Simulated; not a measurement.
MoSe2 (3R-MoS2 type) under strain

MoSe2 (3R-MoS2 type), relaxed with r2SCAN+rVV10. It is trigonal, R3m (No. 160); a = 3.308 Å, c = 19.599 Å in the conventional setting, 20.64 Å³ an atom. Mo is surrounded by 6 Se at 2.53 Å; Se is surrounded by 3 Mo at 2.53 Å.

The axes x, y and z are those of this cell:
```
CELL_PARAMETERS angstrom
1.65416 0.95503 6.53312
-1.65416 0.95503 6.53312
0.00000 -1.91005 6.53312
ATOMIC_POSITIONS crystal
Mo 0.99998 0.99998 0.99998
Se 0.41783 0.41783 0.41783
Se 0.24886 0.24886 0.24886
```

Unstrained: PBE gives an indirect gap of 0.904 eV, from T to Γ–S₀ (0.55 of the way from Γ); the least direct gap is 1.460 eV at k = (-0.163, 0.163, -1/2). The r2SCAN gap is indirect, 1.020 eV (T to Γ–S₀ (0.55 of the way from Γ)), below the direct gap of 1.553 eV at k = (-0.163, 0.163, -1/2). With HSE06 the valence top lies at T and the conduction bottom at Γ–S₀ (0.55 of the way from Γ), 1.408 eV higher; the smallest vertical gap, at k = (1/6, -1/2, -1/6), is 1.896 eV. Meshes: PBE 10×10×10, r2SCAN 10×10×10, HSE06 6×6×6. Strains are changes of length per length, and xy shears are angles. After each strain the atoms were relaxed again with r2SCAN+rVV10 within the symmetry that the strain leaves, so tilts or polar shifts that break it weren't tested; points keep the names that they have in the unstrained zone. The cell comes from a prototype generator: it can be a known phase or a hypothetical one. Spin polarisation is off.

Changes of the least gap in eV (an overlap counts as a negative gap):

| strain | volume change (%) | space group | PBE | r2SCAN | HSE06 |
| --- | --- | --- | --- | --- | --- |
| isotropic +4.0 % on every length | +12.5 | R3m | -0.353 | -0.418 | -0.471 |
| uniaxial -5.0 % along z | -5.0 | R3m | -0.245 | -0.254 | -0.287 |
| isotropic -4.0 % on every length | -11.5 | R3m | -0.197 | -0.189 | -0.240 |
| xy shear, engineering strain (angle) +3.0 % | 0.0 | P1 | -0.006 | -0.008 | -0.006 |
| uniaxial +3.0 % along x | +3.0 | Cm | -0.096 | -0.152 | -0.181 |

Isotropic +4.0 % on every length. HSE06: the gap goes from 1.408 to 0.937 eV (-0.471 eV); the edges go from T → Γ–S₀ (0.55) to T → (1/6, 1/2, -1/6). Stress change with PBE, compression positive: xx -7.68, yy -7.68, zz -2.05 GPa.

Uniaxial -5.0 % along z, other directions held. HSE06: the gap goes from 1.408 to 1.121 eV (-0.287 eV); the edges go from T → Γ–S₀ (0.55) to T → Γ–S₀ (0.56). Stress change with PBE, compression positive: xx +1.17, yy +1.17, zz +3.19 GPa.

Isotropic -4.0 % on every length. HSE06: the gap goes from 1.408 to 1.168 eV (-0.240 eV); the edges go from T → Γ–S₀ (0.55) to T → Γ–S₀ (0.57). Stress change with PBE, compression positive: xx +12.31, yy +12.31, zz +5.67 GPa.

Xy shear, engineering strain (angle) +3.0 %. HSE06: the gap goes from 1.408 to 1.402 eV (-0.006 eV); the edges go from T → Γ–S₀ (0.55) to T → (0, 0.190, -0.185). Stress change with PBE, compression positive: xx +0.05, yy +0.17, zz -0.01, xy -1.97, xz -0.10 GPa.

Uniaxial +3.0 % along x, other directions held. HSE06: the gap goes from 1.408 to 1.227 eV (-0.181 eV); the edges go from T → Γ–S₀ (0.55) to T → (0.083, -0.260, 0.409). Stress change with PBE, compression positive: xx -4.73, yy -1.40, zz -0.57, yz -0.09 GPa.

Spin-orbit coupling is left out.

Where an edge lies off the special points, it is a point of the mesh or the k point where a search put PBE's edge or least direct gap, reused for the other functionals, whose own edges may lie a little apart.

Coordinates of k points refer to the reciprocal vectors of the primitive cell of the runs.

Wall times with 3 atoms in the input: PBE single point (6 runs), 1.7 to 6.7 s each; r2SCAN single point (6 runs), 3.2 to 15 s each; HSE06 single point (6 runs), 57 s to 1.7 min each. They ran on 4 threads of AMD EPYC 9R45 (Zen 5). Launch command: `dft run input.yaml --threads 4 --pin off --max-ram 4608MiB --backend cpu --events-out ev --progress --plain --runs-dir out`. The times give a sense of scale, and aren't a controlled comparison. The hosts were shared with other jobs. The program was a development build.
